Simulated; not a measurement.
All numbers below come from DFT PBE, scalar-relativistic, plane waves, PAW. Several structures of ScAl2P3 were relaxed, and the powder pattern of one of them was computed from 10° to 70° in 2θ (λ = 1.5406 Å; lines under 1 % are left out).

Cu Kα1 powder pattern (kinematic, no thermal factors).
```tsv
2θ (°)	relative intensity
10.52	42
21.12	28
24.28	83
26.52	4
31.92	5
32.40	51
34.60	25
36.26	100
40.50	42
40.89	35
43.01	26
47.78	90
49.74	65
50.00	16
50.99	2
54.55	7
54.61	7
56.09	13
60.33	3
60.55	5
60.62	15
66.00	18
66.22	4
66.72	1
67.82	25
```

Question: Which structure gives it?
A. Space group P4mm (No. 99), tetragonal, a = 3.663 Å, c = 8.405 Å. Around Sc lie 5 P at 2.58–2.66 Å; Al on its first site has 1 P at 2.28 Å and 4 P at 2.44 Å; P on a site of symmetry 4mm has 1 Al at 2.28 Å, 1 Sc at 2.58 Å and 4 Al at 2.66 Å; 2 more sites not described.
B. Space group R-3m (No. 166), trigonal, a = 5.454 Å, c = 11.901 Å. Sc is surrounded by 6 P at 2.53 Å and 6 Al at 3.19 Å; around Al lie 3 P at 2.92 Å, 1 Al at 3.01 Å, 6 P at 3.11 Å, 3 Sc at 3.19 Å and 3 Al at 3.29 Å; P has 2 Sc at 2.53 Å, 4 P at 2.73 Å, 2 Al at 2.92 Å and 4 Al at 3.11 Å.
C. Space group P4/mmm (No. 123), tetragonal, a = 3.444 Å, c = 8.431 Å. Around Sc lie 8 P at 2.69 Å, 2 Al at 2.88 Å and 4 Sc at 3.44 Å; Al is surrounded by 1 Al at 2.67 Å, 4 P at 2.78 Å, 1 Sc at 2.88 Å, 4 P at 2.99 Å and 4 Al at 3.44 Å; around P on a site of symmetry 4mm lie 1 P at 2.29 Å, 4 Sc at 2.69 Å, 4 Al at 2.99 Å and 1 P at 3.07 Å; 1 more site not described.
D. Space group P-4m2 (No. 115), tetragonal, a = 3.609 Å, c = 7.786 Å. Around Sc lie 4 P at 2.55 Å and 4 P at 3.11 Å; around Al lie 5 P at 2.51–2.56 Å; around P on a site of symmetry 2mm lie 5 Al at 2.51–2.56 Å; 1 more site not described.

Answer: A. Its strongest line, at 2θ = 36.26°, has d = λ/(2 sin θ) = 2.475 Å and is the (1 1 1) reflection of the conventional P4mm cell with a = 3.663 Å, c = 8.405 Å. The others have their strongest lines at 40.1° (B); 41.4° (C); 37.0° (D).

The cells needn't be stable.
